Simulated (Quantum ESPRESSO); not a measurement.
ZrB in Quantum ESPRESSO: the effect of functional

Crystal: ZrB.

```
Zr B
1.0
     3.30629    0.00000    0.00000
     0.00000    3.35484    0.00000
     0.00000    0.00000    2.94334
Zr B
1 1
Direct
  0.00000 0.50000 0.14302
  0.50000 0.00000 0.76847
```

The cell was built by a generator and needn't be a form met in nature.

Alike in all runs:

```yaml
Program: Quantum ESPRESSO 7.5
Task: phonons
Cutoff: 612 eV
Density_cutoff: 4898 eV
k_mesh: 8 × 8 × 9
Occupations: cold, width 0.2 eV
Spin: no spin polarisation
```

Each run relaxes the cell or the atoms first.

| functional | potentials or basis | relaxed volume (Å³/atom) | highest phonon frequency (cm⁻¹) |
| --- | --- | --- | --- |
| LDA | GBRV 1.5 LDA | 13.05 | 403 |
| PBEsol | GBRV 1.5 PBEsol | 13.31 | 395 |
| WC | GBRV 1.5 PBE | 13.37 | 390 |
| BLYP | GBRV 1.5 PBE | ? | ? |

Problem. What does the run with functional BLYP give?

Solution. Relaxed volume 14.31 Å³/atom; highest phonon frequency 326 cm⁻¹.

Caveats: the mesh is thin for the phonons of a metal; the cell relaxed to another space group than the one typed; the volume moved by over 15 % at a fixed basis, so the end points are rough (some runs); the potentials were made for another functional, which shifts forces and pressure (some runs).

Runs at the PBE level aren't shown here.

Wall time of the runs: LDA phonon run, 2.4 min; PBEsol phonon run, 2.5 min; WC phonon run, 2.5 min; BLYP phonon run, 3.2 min. They ran on 4 MPI ranks of Arm Neoverse V2. Each time covers all that its run computed. The hosts were shared with other jobs.
